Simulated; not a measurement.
Response of KCuF3

Input of a DFT run with an electronic-structure code (development build), a test cell that isn't relaxed; energies in eV and lengths in Å:

```yaml
crystal:
  lattice:
    - [3.14481077884, 2.457322680055, -0.7978912277897]
    - [-2.329710373688, 3.240520008615, 0.7977340712916]
    - [1.116921993707, -0.1596725394568, 3.910484617041]
  atoms:
    - { symbol: K, position: [0.0, 0.0, 0.0] }
    - { symbol: Cu, position: [0.5, 0.5, 0.5], spin: 1 }
    - { symbol: F, position: [0.5, 0.5, 0.0] }
    - { symbol: F, position: [0.5, 0.0, 0.5] }
    - { symbol: F, position: [0.0, 0.5, 0.5] }
kpoints:
  mp_grid: { grid: [4, 4, 4] }
hamiltonian:
  xc: pbe
  pseudopotentials: { kind: paw, source: dft }
  hubbard: [{ species: Cu, l: d, u_eff: 7 }]
magnetization:
  spin_polarized: true
scf:
  occupations: { method: fermi_dirac, width: "0.1 eV" }
phonons:
  supercell: [1, 1, 1]
  dielectric: false
```

Command: `dft run input.yaml --backend cpu`

It ran on the program hand-made PAW at the default cutoff.

Caveats: a lower electronic state may exist; coarse k mesh; moments end on one start, may not be the lowest state; mesh or moments lower the symmetry of the run.

Problem. Give the harmonic phonon frequencies (cm⁻¹, i for unstable; at q = 0 without the three modes nearest zero and without LO–TO term) at (0.000, 0.000, 0.000).

Solution. 
(0.000, 0.000, 0.000): 126 (×3), 163 (×3), 206 (×3), 400 (×3)
